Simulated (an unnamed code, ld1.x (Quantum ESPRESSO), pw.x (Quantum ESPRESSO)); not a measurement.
# pw.x on bcc Si: one setting changed

Potential: ultrasoft, ld1.x (Quantum ESPRESSO) 7.5, PBE; core [Ne], reference 3s2 3p2; waves: 3s (bound): rcut 1.55, rcutus 1.65 bohr; 3s channel at 0.4 Ry: rcut 1.55, rcutus 1.65 bohr; 3p (bound): rcut 1.30, rcutus 1.65 bohr; 3p channel at 3.75 Ry: rcut 1.30, rcutus 1.65 bohr; local part: all-electron potential smoothed inside 1.30 bohr (lloc = -1); core correction: a·sin(br)/r model core inside 1.45 bohr; augmentation: built from norm-conserving waves at rcut, not smoothed further.

The reference run (k-mesh 15³, cutoffs 40/600 Ry, Fermi–Dirac 0.01 Ry, mixing_beta 0.4, conv_thr 1e-9, no spin) gives 1.22 GPa at 14.593 Å³/atom, where all-electron LAPW gives 0.35 GPa. This run, with its own iteration cap, changes smearing to fermi, a wrong or extreme entry chosen on purpose.

```
&control
  calculation='scf', prefix='x', pseudo_dir='./', outdir='./tmp', tstress=.true., disk_io='none'
/
&system
  ibrav=0, nat=1, ntyp=1, ecutwfc=40, ecutrho=600, nbnd=9,
  occupations='smearing', smearing='fermi', degauss=0.01
/
&electrons
  conv_thr=1e-09, mixing_beta=0.4, electron_maxstep=70
/
ATOMIC_SPECIES
Si 1.0 Si.UPF
CELL_PARAMETERS angstrom
  -1.53943562 1.53943562 1.53943562
  1.53943562 -1.53943562 1.53943562
  1.53943562 1.53943562 -1.53943562
ATOMIC_POSITIONS crystal
Si 0.0000 0.0000 0.0000
K_POINTS automatic
15 15 15 0 0 0
```

```bash
pw.x < Si.scf.in > Si.scf.out
```

Task: How does the run end?

Result: It stops with "set_occupations: smearing fermi unknown".

```
Error in routine  set_occupations (1):
      smearing fermi unknown
```

Run time: one of the runs behind this needed 1.1 s (wall time) on one thread of Arm Neoverse V1. The host was shared with other jobs, which can slow a run.
